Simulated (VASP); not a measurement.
CuH3, 8 atoms in the cell. The structure is cubic, space group Fm-3m (No. 225). The conventional cell has a = 5.559 Å, b = 5.559 Å, c = 5.559 Å, α = 90.00°, β = 90.00°, γ = 90.00°. Cu (site symmetry -43m) has 12 H at 1.97 Å as nearest neighbours. H (site symmetry 4mm) has 4 H at 1.75 Å and 4 Cu at 1.97 Å as nearest neighbours. The cell was built by a generator and needn't be a form met in nature.

* Program: VASP 6.6.1
* Task: relaxation of cell and atoms
* Functional: PBE
* Potentials or basis: VASP PAW PBE potentials, release 64 (Cu, H)
* Cutoff: 600 eV
* k mesh: 12 × 12 × 12
* Occupations: gaussian, width 0.1 eV
* Spin: no spin polarisation
* Dipole correction: no
* Further INCAR settings: ALGO = Normal; EDIFF = 1e-06; IBRION = 2; EDIFFG = -0.01; NSW = 100; ISIF = 3

Potentials or basis: VASP PAW PBE potentials, release 64 (Cu, H).

Run with:

```sh
$ cat potpaw_PBE.64/Cu/POTCAR potpaw_PBE.64/H/POTCAR > POTCAR
$ mpirun -np 1 vasp_std > vasp.out
```

Hardware: 1 thread of Intel(R) Xeon(R) 6975P-C (Granite Rapids) (shared host).

Q: Estimate the wall time of this run.

A: Run time: 28 s on 1 thread of Intel(R) Xeon(R) 6975P-C (Granite Rapids), on a shared host, peak memory 0.21 GiB. Counts: scf iterations 15, k points 72, ion steps 1.
